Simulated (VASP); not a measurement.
The system is TeRu.

```
Ru Te
1.0
     1.89754    3.28664    0.00000
    -5.69262    3.28664    0.00000
     0.00000    0.00000    3.70381
Ru Te
2 2
Direct
  0.00000 0.00000 0.00000
  0.50000 0.50000 0.00000
  0.50000 0.83333 0.50000
  0.00000 0.33333 0.50000
```

The cell comes from a database or a generator and needn't be the stable form of this composition.

Base run:

| Quantity | Value |
| --- | --- |
| Program | VASP 6.6.1 |
| Functional | LDA |
| Potentials or basis | VASP PAW LDA potentials, release 64 (Ru_pv, Te) |
| Cutoff | 520 eV |
| k mesh | 5 × 3 × 5 |
| Occupations | gaussian, width 0.05 eV |
| Spin | collinear spin, antiferromagnetic start |
| Starting moments | [1.0, -1.0, 0.0, 0.0] μB |
| Hubbard terms | Ru d U = 8 eV |

Its results: band gap on the k mesh none (metal or under the smearing width); pressure 1.5 GPa; net moment 0.00 μB per cell; site moments Ru +2.77, -2.77; Te -0.03, +0.03 μB; largest force 0.028 eV/Å.

Problem. The run is repeated on the same cell with these changes: hubbard terms from Ru d U = 8 eV to Ru d U = 2 eV; further incar settings from ALGO = Fast; EDIFF = 1e-07; NBANDS = 32 to ALGO = Normal; EDIFF = 1e-07; NBANDS = 32. What comes out?

Solution. Band gap on the k mesh none (metal or under the smearing width); pressure -19.9 GPa; net moment 0.00 μB per cell; site moments Ru +0.29, -0.29; Te -0.00, +0.00 μB; largest force 0.040 eV/Å.

Caveats: the U is typed as a test and isn't derived for this compound.

Of two timed runs behind this (LDA+U single point; inputs of 4 atoms), the shorter needed 2.1 min of wall time and the longer 3.8 min, on one MPI rank of AMD EPYC 7R43 (Zen 3). Launch command: `mpirun -np 1 vasp_std > vasp.out`. The hosts were shared with other jobs, which can slow a run.
